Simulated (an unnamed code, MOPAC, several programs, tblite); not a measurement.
What each method gives for LaN (zincblende)

LaN (zincblende), relaxed with r2SCAN in the unnamed code, was computed with several methods. It is cubic, F-43m (No. 216); a = 5.605 Å in the conventional setting, 22.01 Å³ an atom. La has 4 N at 2.43 Å; N has 4 La at 2.43 Å. These are computed values for a spin-unpolarised cell that may be hypothetical; none is a measurement.

```cif
data_structure
_symmetry_space_group_name_H-M 'P 1'
_symmetry_Int_Tables_number 1
_cell_length_a 3.9632
_cell_length_b 3.9632
_cell_length_c 3.9632
_cell_angle_alpha 60.000
_cell_angle_beta 60.000
_cell_angle_gamma 60.000
_cell_volume 44.02
loop_
_atom_site_label
_atom_site_type_symbol
_atom_site_fract_x
_atom_site_fract_y
_atom_site_fract_z
_atom_site_occupancy
La1 La 0.00000 0.00000 0.00000 1
N1 N 0.25000 0.25000 0.25000 1
```

Gaps and times are for a single point on this cell; volume and bulk modulus come from each method's own relaxation or energy curve at fixed shape. Times are rough, from shared hosts (Arm Neoverse N1), and each method has its own mesh and cell size. A dagger marks a closed or tiny gap in a crystal that DFT finds insulating: a failure of the method or a wrong SCF state. PM7 (MOPAC) and PM6 (MOPAC): levels, charges or heat of formation failed a check of plausibility, so no values are given. PM6 (MOPAC), PM7 (MOPAC), GFN1-xTB (tblite) treat a cluster of cells at its zone centre, which samples few k points: where these miss a band edge, the gap comes out too large for that reason alone. Gaps from k meshes are read at a limited set of points (mesh, symmetry points, PBE's band edges), so each method's own least gap may be somewhat smaller. xTB and the PM methods were fitted mostly to molecules, and can miss a solid's gap by electronvolts. d marks a direct gap, i an indirect one (no mark: not told apart), a dash a value that wasn't computed or didn't pass its checks.

| method | kind | gap (eV) | own volume (Å³/atom) | bulk modulus (GPa) | atoms computed | processor time |
| --- | --- | --- | --- | --- | --- | --- |
| light PBE (260 eV and a coarse mesh) | light plane-wave | 1.24 i | – | – | 2 | 1.3 s |
| PBE | semilocal | 1.17 i | 22.10 | 86 | 2 | 3.8 s |
| r2SCAN | semilocal | 1.51 i | 22.01 | 90 | 2 | 9.5 s |
| GFN1-xTB (tblite) | tight binding | 0.00† | – | – | 64 | – |
| PM7 (MOPAC) | semi-empirical | – | – | – | 64 | – |
| PM6 (MOPAC) | semi-empirical | – | – | – | 64 | – |

Against r2SCAN (1.51 eV) and with closed or daggered gaps left aside, the nearest gap at the points sampled is that of light PBE (260 eV and a coarse mesh) (-0.27 eV) and the farthest that of PBE (-0.34 eV). r2SCAN is only a yardstick of convenience: semilocal gaps usually lie below measured ones, which GLLB-SC and hybrids aim to mend.

Runs without a result: GFN2-xTB (tblite) (single point), GLLB-SC (GPAW) (single point), PBE/single zeta (GPAW) (single point).

Spin-orbit coupling is left out.
